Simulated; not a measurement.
Elements on the sites of an ideal fcc lattice, at a guessed lattice constant:

```
CELL_PARAMETERS angstrom
-3.96108 3.96108 -3.96108
3.96108 3.96108 3.96108
3.96108 -3.96108 -3.96108
ATOMIC_POSITIONS crystal
Si 0.25000 0.00000 0.75000
Si 0.50000 0.00000 0.50000
Si 0.00000 0.50000 0.50000
Si 0.00000 0.00000 0.00000
Si 0.50000 0.50000 0.00000
Si 0.25000 0.75000 0.00000
Zn 0.75000 0.00000 0.25000
Pt 0.00000 0.25000 0.75000
Pt 0.75000 0.50000 0.75000
Pt 0.25000 0.25000 0.50000
Pt 0.50000 0.75000 0.75000
Pt 0.50000 0.25000 0.25000
Pt 0.75000 0.75000 0.50000
Pt 0.25000 0.50000 0.25000
Pt 0.00000 0.75000 0.25000
Pt 0.75000 0.25000 0.00000
```

Cell and atoms were relaxed without symmetry on coarser meshes and computed once more. Computed with DFT PBE, scalar-relativistic, plane waves, PAW.

Settings: cutoff 420 eV, Γ-centred mesh 5×6×7 on the computed 16-atom cell, Gaussian smearing of 0.10 eV; no spin polarisation.

The relaxation ran on 3×3×3 k points with a smearing of 0.1 eV, from sites shaken by 0.02 Å.

Problem. What does the relaxation give?

Solution. A volume of 15.42 Å³/atom and no gap on the mesh. It lies 0.45 eV/atom below the elements' standard states (static lattices, no corrections for gases). The atoms leave their sites by 0.70 Å (root mean square) and 1.21 Å at most, and the cell stretches by up to 10.0 % at fixed volume, so the lattice hasn't survived.

```
Si Zn Pt
1.0
    -4.02933    4.08817   -3.54469
     4.14362    4.50880    3.85104
     3.83910   -4.39451   -3.66081
Si Zn Pt
6 1 9
Direct
  0.31218 0.99433 0.79476
  0.53821 0.99241 0.52943
  0.83633 0.48030 0.43424
  0.01181 0.06746 0.97753
  0.56529 0.54187 0.01488
  0.19457 0.70352 0.01168
  0.80209 0.99807 0.20002
  0.92259 0.28454 0.65916
  0.77896 0.65836 0.81903
  0.30025 0.20588 0.58525
  0.30966 0.63986 0.71822
  0.43717 0.13448 0.23128
  0.82012 0.83267 0.51631
  0.32045 0.47812 0.18840
  0.09788 0.73063 0.32625
  0.75686 0.26202 0.99969
```

The final mesh leaves forces up to 0.10 eV/Å and stresses up to 0.3 GPa: the relaxation ran on a coarser mesh, so the cell's shape, its bonds and its energy belong partly to that mesh.

Spin-orbit coupling is left out, which matters for the bands of heavy elements.

Cost: 2 runs of about 22 core-minutes in all (earlier runs that led there not counted), on Arm Neoverse V2 (shared hosts).